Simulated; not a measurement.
CoP:

```xyz
2
Lattice="2.7391 0.0000 0.0000 0.0000 2.7391 0.0000 0.0000 0.0000 2.9604" Properties=species:S:1:pos:R:3 pbc="T T T"
Co    0.0000    0.0000    0.0000
P     1.3696    1.3696    1.4802
```

The cell was built by a generator and needn't be a form met in nature.

Alike in all runs: program unnamed; functional PBE; potentials or basis built-in PAW; cutoff 420 eV (not typed: the program's choice for these potentials); k mesh 10 × 10 × 9; occupations fermi-dirac, width 0.05 eV.

Starts and where they ended:

```tsv
start	free energy over the lowest (meV/atom)	net moment (μB)	site or absolute moments (μB)	gap
collinear spin, random start of up to 0.2 μB	0.0	0.41	Co +0.43; P +0.00	none (metal or under the smearing width)
no spin polarisation	5.4	-	-	none (metal or under the smearing width)
collinear spin, ferromagnetic start of up to 3.5 μB	0.0	0.41	Co +0.43; P +0.00	none (metal or under the smearing width)
collinear spin, ferromagnetic start of up to 2 μB	0.0	0.41	Co +0.43; P +0.00	none (metal or under the smearing width)
```

Allowing spin polarisation gains 5 meV/atom. A still lower state may exist.

Caveats: a cell with one magnetic atom can't hold antiferromagnetic order, which such compounds often take (some runs).

Run times: 4 timed runs behind this (PBE single point; inputs of 2 atoms) took 0.62 to 2.8 s of wall time each, on 2 threads of Intel Xeon 6975P-C (Granite Rapids). Launch command: `dft run input.yaml --threads 2 --pin off --max-ram 5632MiB --backend cpu --events-out ev --progress --plain --runs-dir out`. The hosts were shared with other jobs. The program was a development build.
